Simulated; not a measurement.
**Mg started in the widest void in diamond Si, 65 atoms, charge −1**

All numbers come from an electronic-structure code (PAW, plane waves, no spin–orbit coupling) at the single k point (¼, ¼, ¼) without its symmetry partners. The atoms were relaxed with PBEsol in a fixed cell; other functionals are single points on those atoms unless said otherwise. The valence top and gap of the host come from its small cell on a dense mesh, with the band extrema sought between the mesh points, lined up by the mean potential, PBEsol gap 0.46 eV, r²SCAN gap 0.76 eV. The charge correction uses an assumed dielectric constant of 11.7.

Relaxed structure:

```yaml
crystal:
  lattice:
    - [10.86558, 0.00000, 0.00000]
    - [0.00000, 10.86558, 0.00000]
    - [0.00000, 0.00000, 10.86558]
  atoms:
    - { symbol: Si, position: [0.99892, 0.99889, 0.99885] }
    - { symbol: Si, position: [0.99876, 0.99878, 0.49887] }
    - { symbol: Si, position: [0.99861, 0.49890, 0.99862] }
    - { symbol: Si, position: [0.99865, 0.49953, 0.49939] }
    - { symbol: Si, position: [0.49886, 0.99861, 0.99859] }
    - { symbol: Si, position: [0.49956, 0.99867, 0.49933] }
    - { symbol: Si, position: [0.49942, 0.49941, 0.99868] }
    - { symbol: Si, position: [0.50793, 0.50784, 0.50771] }
    - { symbol: Si, position: [0.12449, 0.12460, 0.12481] }
    - { symbol: Si, position: [0.11937, 0.11955, 0.63397] }
    - { symbol: Si, position: [0.11915, 0.63373, 0.11968] }
    - { symbol: Si, position: [0.12445, 0.62501, 0.62523] }
    - { symbol: Si, position: [0.63341, 0.11937, 0.11968] }
    - { symbol: Si, position: [0.62492, 0.12459, 0.62518] }
    - { symbol: Si, position: [0.62482, 0.62491, 0.12486] }
    - { symbol: Si, position: [0.63219, 0.63242, 0.63268] }
    - { symbol: Si, position: [0.24863, 0.24867, 0.99884] }
    - { symbol: Si, position: [0.24108, 0.24133, 0.50654] }
    - { symbol: Si, position: [0.25066, 0.75207, 0.99739] }
    - { symbol: Si, position: [0.24838, 0.75070, 0.50026] }
    - { symbol: Si, position: [0.75190, 0.25073, 0.99735] }
    - { symbol: Si, position: [0.75062, 0.24850, 0.50017] }
    - { symbol: Si, position: [0.74951, 0.74953, 0.99957] }
    - { symbol: Si, position: [0.75165, 0.75179, 0.49801] }
    - { symbol: Si, position: [0.37446, 0.37426, 0.12336] }
    - { symbol: Si, position: [0.37471, 0.37470, 0.62978] }
    - { symbol: Si, position: [0.37530, 0.87521, 0.12583] }
    - { symbol: Si, position: [0.37499, 0.87505, 0.62545] }
    - { symbol: Si, position: [0.87516, 0.37529, 0.12577] }
    - { symbol: Si, position: [0.87503, 0.37498, 0.62547] }
    - { symbol: Si, position: [0.87474, 0.87470, 0.12521] }
    - { symbol: Si, position: [0.87550, 0.87546, 0.62601] }
    - { symbol: Si, position: [0.24845, 0.99880, 0.24870] }
    - { symbol: Si, position: [0.25073, 0.99752, 0.75229] }
    - { symbol: Si, position: [0.24070, 0.50721, 0.24163] }
    - { symbol: Si, position: [0.24837, 0.50026, 0.75072] }
    - { symbol: Si, position: [0.75187, 0.99747, 0.25093] }
    - { symbol: Si, position: [0.74950, 0.99952, 0.74966] }
    - { symbol: Si, position: [0.75048, 0.50024, 0.24871] }
    - { symbol: Si, position: [0.75158, 0.49804, 0.75199] }
    - { symbol: Si, position: [0.37465, 0.12271, 0.37405] }
    - { symbol: Si, position: [0.37539, 0.12561, 0.87532] }
    - { symbol: Si, position: [0.37467, 0.62968, 0.37482] }
    - { symbol: Si, position: [0.37492, 0.62510, 0.87504] }
    - { symbol: Si, position: [0.87529, 0.12547, 0.37532] }
    - { symbol: Si, position: [0.87480, 0.12489, 0.87464] }
    - { symbol: Si, position: [0.87503, 0.62520, 0.37496] }
    - { symbol: Si, position: [0.87541, 0.62584, 0.87546] }
    - { symbol: Si, position: [0.99868, 0.24840, 0.24854] }
    - { symbol: Si, position: [0.99769, 0.25095, 0.75231] }
    - { symbol: Si, position: [0.99761, 0.75215, 0.25104] }
    - { symbol: Si, position: [0.99953, 0.74950, 0.74965] }
    - { symbol: Si, position: [0.50770, 0.24122, 0.24171] }
    - { symbol: Si, position: [0.50029, 0.24839, 0.75066] }
    - { symbol: Si, position: [0.50026, 0.75050, 0.24862] }
    - { symbol: Si, position: [0.49812, 0.75182, 0.75205] }
    - { symbol: Si, position: [0.12216, 0.37440, 0.37414] }
    - { symbol: Si, position: [0.12554, 0.37548, 0.87546] }
    - { symbol: Si, position: [0.12545, 0.87541, 0.37547] }
    - { symbol: Si, position: [0.12465, 0.87471, 0.87468] }
    - { symbol: Si, position: [0.62952, 0.37487, 0.37500] }
    - { symbol: Si, position: [0.62485, 0.37490, 0.87504] }
    - { symbol: Si, position: [0.62495, 0.87497, 0.37496] }
    - { symbol: Si, position: [0.62581, 0.87549, 0.87555] }
    - { symbol: Mg, position: [0.37503, 0.37524, 0.37485] }
```

Chemical potentials μ are those of reference phases of the elements at zero temperature by the same functional (the usual solids, diamond for C, grey Sn, and the molecules H2, N2, O2, F2, Cl2, Br2 and S8).

```tsv
functional	E(defect) − E(host) − Σ nμ + q·E_VBM (eV)	monopole (eV)	alignment (eV)	formation energy at E_F = VBM (eV)	moment (μB)	wall time, shared host
PBEsol	2.76	0.16	-0.15	2.77	1.0	8.2 s on NVIDIA GB300 (relaxation)
r²SCAN	3.68	0.16	-0.15	3.69	1.0	8.8 s on NVIDIA GB300
```

Question: How does the monopole term follow by hand for this cubic cell?

Answer: q²·α·e²/(4πε₀)/(2εL) with the Madelung constant α = 2.837 and e²/4πε₀ = 14.40 eV·Å: 1 × 2.837 × 14.40 / (2 × 11.7 × 10.866) = 0.16 eV.

r²SCAN one-electron levels near the gap (the ten most localised at most), from the host's valence top, not corrected for the charge's images:

| level (eV) | spin | filling | atoms sharing it | element of the atom with most weight |
| --- | --- | --- | --- | --- |
| 0.84 | up | 1.00 | 54.3 | spread |
| 0.86 | down | 1.00 | 55.3 | spread |
| 0.91 | up | 0.96 | 61.6 | spread |
| 0.98 | up | 0.03 | 62.3 | spread |
| 0.99 | down | 0.01 | 62.4 | spread |
| 1.03 | down | 0.00 | 62.6 | spread |

The charge may sit partly in a band of the host, at the cell's one k point and not at the band edge; then the formation energy is too high and the charge correction doesn't apply as it stands.

One k point and a cell of this size can leave errors of several tenths of an eV in such numbers.
